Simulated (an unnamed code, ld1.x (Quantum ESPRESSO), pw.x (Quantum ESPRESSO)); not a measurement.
**From atom to crystal: RRKJ potential for C (Z = 6)**

* Element: C
* Generator: ld1.x (Quantum ESPRESSO) 7.5
* Type: norm-conserving RRKJ (Kleinman–Bylander form)
* Functional: PBE
* Relativity: scalar-relativistic
* Frozen core: [He]
* Valence charge: 4
* Reference configuration: 2s2 2p0 (charge +2)
* Partial waves: 2s (bound): rc 1.00 bohr; 2p (bound, empty): rc 2.05 bohr
* Local potential: all-electron potential smoothed inside 1.10 bohr (lloc = -2)
* Core correction: none
* rho0: 0.01

Atomic tests: cutoffs needed: 60 Ry and 100 Ry (the cutoffs (Ry, on a coarse ladder) from which the occupation-weighted sum of valence levels, in a spherical-Bessel basis at the reference potential, stays within 10 and 1 mRy of its value at 400 Ry); ghost test: no extra level below or beside the all-electron valence levels (s, p, d, f tested) (spherical-Bessel basis up to 400 Ry, 20 bohr box); largest excitation error: +700 meV (all-electron minus pseudo) for 2s0 2p4, out of 7 test configurations.

Crystal test: bcc C in pw.x 7.5, no spin, 18³ k-points, Fermi–Dirac smearing 0.01 Ry, cutoffs 120/480 Ry. The reference is all-electron LAPW (unnamed code) with the same functional, mesh and smearing; V0 and B0 come from Birch–Murnaghan fits to the pressures at five volumes. Errors are pseudo minus all-electron; Δ is the rms difference of the E(V) curves that follow from these fits, minima aligned, over ±6 % about the mean V0. Mesh and smearing are coarse, so the numbers serve the comparison and aren't converged zero-temperature values; the lattice is a test structure that the element need not adopt.

```csv
V (Å³/atom),P all-electron (GPa),P pseudo (GPa)
6.226,15.56,9.50
6.390,9.46,3.95
6.554,4.10,-0.92
6.718,-0.60,-5.19
6.882,-4.71,-8.91
```

All-electron: a0 = 2.375 Å (V0 = 6.70 Å³/atom), B0 = 182.8 GPa.

Pseudopotential: mean pressure error (GPa): -5.08; a0 (Å): 2.354; a0 error (%): -0.88; B0 error (%): +1.7; Δ (meV/atom): 7.1. The largest radius (2.05 bohr) exceeds half the bond length (1.93 bohr), so the spheres overlap, which is one possible source of error among others. This is a poor potential for the solid.

Task: At the middle volume, how do free energy and pressure move when the wave cutoff is lowered (ecutrho kept at four times it)?

Result:

```csv
cutoff (Ry),shift of F (meV/atom),shift of P (GPa)
54,+107.8,-7.46
72,+29.6,-2.33
96,+5.2,-0.54
```

The run at the middle volume (195 k-points, 7 iterations) took about 15 s on one core of a shared host (Neoverse-V2, 96 threads, 742 GiB, load 37).
